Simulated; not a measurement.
## NaAcO₂ (NaFeO2-type structure)

Level of theory: DFT, PBE, scalar-relativistic, no spin polarisation; plane waves to 600 eV with PAW datasets, 8×8×8 k-mesh, Gaussian smearing of 0.05 eV; PAW files: the program's generated set soft_2.

```cif
data_structure
_symmetry_space_group_name_H-M 'P 1'
_symmetry_Int_Tables_number 1
_cell_length_a 6.1074
_cell_length_b 6.1074
_cell_length_c 6.1074
_cell_angle_alpha 36.448
_cell_angle_beta 36.448
_cell_angle_gamma 36.448
_cell_volume 71.97
loop_
_atom_site_label
_atom_site_type_symbol
_atom_site_fract_x
_atom_site_fract_y
_atom_site_fract_z
_atom_site_occupancy
Na1 Na 0.50000 0.50000 0.50000 1
Ac1 Ac 0.00000 0.00000 0.00000 1
O1 O 0.26005 0.26005 0.26005 1
O2 O 0.73995 0.73995 0.73995 1
```

This is a trial structure made by placing the elements on a prototype's sites, so it needn't be the stable form.

```yaml
Space_group: R-3m (No. 166)
Volume: 17.99 Å³/atom
Band_gap: 2.84 eV
Smallest_direct_gap: 3.45 eV
f_electrons_orthogonalised_atomic_orbitals: Ac 0.64
Formation_energy_from_the_elements_0_K_uncorrected: -2.50 eV/atom
Pressure_derivative_B0′: 3.7
Elastically_stable: yes
```

Problem. What does PBE give for the Bader charges?

Solution. Na 0.85; Ac 2.07; O -1.46 e.

Problem. Fill in the bulk modulus (Birch–Murnaghan) (PBE).

Solution. 49 GPa.

Formal charges Na⁺, Ac³⁺, O²⁻ balance and leave closed shells on every ion, so a band insulator is expected, and the gap is 2.84 eV.

Within 0.6 eV of the edges the projected states are 86 % O 2p at the top of the valence band and 36 % Ac 7s at the bottom of the conduction band. The conduction edge mixes several shells, so no single label fits the gap.

Semilocal functionals underestimate band gaps, commonly by a third or more. Spin–orbit coupling, which matters for such heavy elements, is left out.

Wall-clock times with 4 atoms in the input, where recorded: PBE fixed-volume relaxation (7 runs), 16 to 21 s each; PBE single point, 19 s; PBE elastic-constant run, 2.5 min. They ran on 2 threads (processor not recorded). This isn't a like-for-like benchmark. The program was a development build.
